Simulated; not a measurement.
# YHg: how the settings move a single-point run

Question: which choices in the input matter for YHg?

Computed with an electronic-structure code (reference: DFT, PBE, PAW with the program's default frozen-core files, scalar-relativistic, unless a step's input says otherwise).

## 1. The structure to begin with

Symmetry: Pm-3m, No. 221, cubic system. The conventional cell has a = 3.727 Å, b = 3.727 Å, c = 3.727 Å, α = 90.00°, β = 90.00°, γ = 90.00°. Y (site symmetry m-3m) is surrounded by 8 Hg at 3.23 Å. Around Hg (site symmetry m-3m) lie 8 Y at 3.23 Å.

Coordinates:

```cif
data_structure
_symmetry_space_group_name_H-M 'P 1'
_symmetry_Int_Tables_number 1
_cell_length_a 3.7273
_cell_length_b 3.7273
_cell_length_c 3.7273
_cell_angle_alpha 90.000
_cell_angle_beta 90.000
_cell_angle_gamma 90.000
_cell_volume 51.78
loop_
_atom_site_label
_atom_site_type_symbol
_atom_site_fract_x
_atom_site_fract_y
_atom_site_fract_z
_atom_site_occupancy
Y1 Y 0.50000 0.50000 0.50000 1
Hg1 Hg 0.00000 0.00000 0.00000 1
```

## 2. The reference run

input.yaml reads:

```yaml
crystal:
  lattice:
    - [3.7273132748, 0.0, 0.0]
    - [0.0, 3.7273132748, 0.0]
    - [0.0, 0.0, 3.7273132748]
  atoms:
    - { symbol: "Y", position: [0.5, 0.5, 0.5] }
    - { symbol: Hg, position: [0.0, 0.0, 0.0] }
kpoints:
  mp_grid: { grid: [11, 11, 11] }
scf:
  occupations: { method: fermi_dirac, width: 0.05 }
hamiltonian:
  xc: pbe
  pseudopotentials: { kind: paw }
output:
  forces: true
  stress: true
  eigenvalues: true
  efg: { contact_densities: true }
  populations: true
```

Launch:

```sh
$ dft run input.yaml --threads 1 --pin off --max-ram 2048MiB --backend cpu --events-out ev --progress --plain --runs-dir out
```

## 3. Changing settings: xc lda, ecutwfc 400 eV

Edit input.yaml of step 2 so:

```diff
@@ -13,3 +13,3 @@
 hamiltonian:
-  xc: pbe
+  xc: lda
   pseudopotentials: { kind: paw }
@@ -21 +21,3 @@
   populations: true
+basis:
+  ecutwfc: "400 eV"
```

## 4. Changed: symmetry.detect false, occupations.method cold, occupations.width 0.3

Edit input.yaml of step 2 so:

```diff
@@ -8,2 +8,3 @@
     - { symbol: Hg, position: [0.0, 0.0, 0.0] }
+  symmetry: { detect: false }
 kpoints:
@@ -11,3 +12,3 @@
 scf:
-  occupations: { method: fermi_dirac, width: 0.05 }
+  occupations: { method: cold, width: 0.3 }
 hamiltonian:
```

**Question.** What will these runs give? Wanted: for each run, ending; energy change; pressure; gap; force.

As calculated:

```
                                                                     run     ending        energy change  pressure (GPa)  gap (eV)  force (eV/Å)  cycles   time
                                                               reference  converged                    0             0.0      0.00          0.00       6  4.6 s
                                               1: xc lda, ecutwfc 400 eV  converged       not comparable            -5.6      0.00          0.00       6  4.3 s
2: symmetry.detect false, occupations.method cold, occupations.width 0.3  converged  -0.3 meV/atom (σ→0)            -0.1      0.00          0.00       5   56 s
```

Residual by cycle in the longest SCF loop of each run; runs are numbered as in the table. The quantity is the density residual dr2, in eV.

```
cycle  reference    run 1   run 2
    1     0.0011  0.00626  9.7e-4
    2     4.6e-4  0.00153  3.6e-4
    3     1.7e-5   4.3e-5  2.3e-5
    4     9.1e-7   3.0e-6  1.2e-6
    5     8.6e-8   1.5e-7  9.7e-8
    6     5.3e-9   7.3e-9       -
```

«symmetry.detect false, occupations.method cold, occupations.width 0.3» moves the energy by -0.3 meV/atom. Run 1 ran under the cutoff that the potentials recommend, as the log warns, so basis error is mixed into its values. Of the variants the dearest is «symmetry.detect false, occupations.method cold, occupations.width 0.3» (56 s), the cheapest «xc lda, ecutwfc 400 eV» (4.3 s), on a shared host.

Run times: 3 timed runs behind this (inputs of 2 atoms) needed 4.3 to 56 s of wall time each, on one thread of Arm Neoverse V2. The machines were shared, and the program was a development build.
